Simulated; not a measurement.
# Two-dimensional Ba2C (1H layer)

A guessed layer is relaxed in its plane on PAW files, symmetry kept. The start:

```yaml
crystal:
  lattice:
    - [3.78300, 0.00000, 0.00000]
    - [-1.89150, 3.27617, 0.00000]
    - [0.00000, 0.00000, 22.00000]
  atoms:
    - { symbol: C, position: [0.00000, 0.00000, 0.50000] }
    - { symbol: Ba, position: [0.33333, 0.66667, 0.58465] }
    - { symbol: Ba, position: [0.33333, 0.66667, 0.41535] }
```

Computed with an electronic-structure code; functional r²SCAN, scalar-relativistic. Settings: a Γ-centred 12×12×1 k mesh, Fermi–Dirac smearing of 0.02 eV, no spin polarisation. Methods: LAPW: all electrons, basis error target 1 meV/atom; PAW: frozen-core files, cutoff 500 eV.

The relaxation takes a 12×12×1 mesh and no images along the normal. Single points take 16 Å of vacuum and a dipole correction. Whether the layer is stable against distortions or other structures wasn't tested.

Spin–orbit coupling is left out, which matters for the heavy atoms. The PAW files were made under PBE. The program warned of electron density in the middle of the vacuum in some runs, so work functions there carry some error.

**Question.** What geometry does it relax to?

**Answer.** a = 4.027 Å, 3.131 Å between the outer atoms, shortest distance 2.803 Å. LAPW, relaxing on from there, ends at a = 4.027 Å. The cell:
```
C Ba
1.0
     4.02675    0.00000    0.00000
    -2.01338    3.48727    0.00000
     0.00000    0.00000   19.13050
C Ba
1 2
Direct
  0.00000 0.00000 0.50000
  0.33333 0.66667 0.58182
  0.33333 0.66667 0.41818
```

**Question.** What are its gap and its levels against the vacuum?

**Answer.** LAPW: no gap, work function 2.23 eV. PAW: no gap, work function 2.23 eV.

**Question.** How does its energy compare with the elements (Ba bcc, C graphite)?

**Answer.** It lies at +0.674 eV/atom by LAPW and +0.672 eV/atom by PAW. The functional lacks long-range dispersion, which matters for the layered or molecular reference states.

**Question.** Both vectors of the plane are scaled by 1.06, heights and fractions held. What does LAPW give?

**Answer.** The energy rises by 51.1 meV/atom, the mean stress in the plane is -2.6 N/m (positive in compression), and the sheet is: no gap, work function 2.18 eV. Read as harmonic, ΔE/(A·ε²) = C11 + C12 ≈ 49 N/m with the atoms clamped, a rough figure, since a strain of this size isn't harmonic.

**Question.** Both vectors of the plane are scaled by 0.92, heights and fractions held. What does LAPW give on a 15×15×1 mesh?

**Answer.** The energy rises by 121.2 meV/atom, the mean stress in the plane is 6.2 N/m (positive in compression), and the sheet is: no gap, work function 2.29 eV. Read as harmonic, ΔE/(A·ε²) = C11 + C12 ≈ 65 N/m with the atoms clamped, a rough figure, since a strain of this size isn't harmonic. The energy difference spans two meshes, which adds about a meV/atom of noise.

**Question.** A field of 0.2 V/Å is applied along the normal, atoms held. What follows?

**Answer.** LAPW finds an induced dipole of 0.1782 e·Å a cell (PAW 0.1783), that is 11.48 Å for 4πα over the area, against 3.13 Å between the outer atoms; the gap is zero (PAW zero).

Timing: 10 timed runs behind this (inputs of 3 atoms) took 21 s to 2.1 min of wall time each (median 54 s), on 2 threads of Arm Neoverse V2. Launch command: `dft run input.yaml --threads 2 --pin off --max-ram 4096MiB --backend cpu --events-out ev --progress --plain --runs-dir out`. The hosts were shared, so the times are rough. The program was a development build.
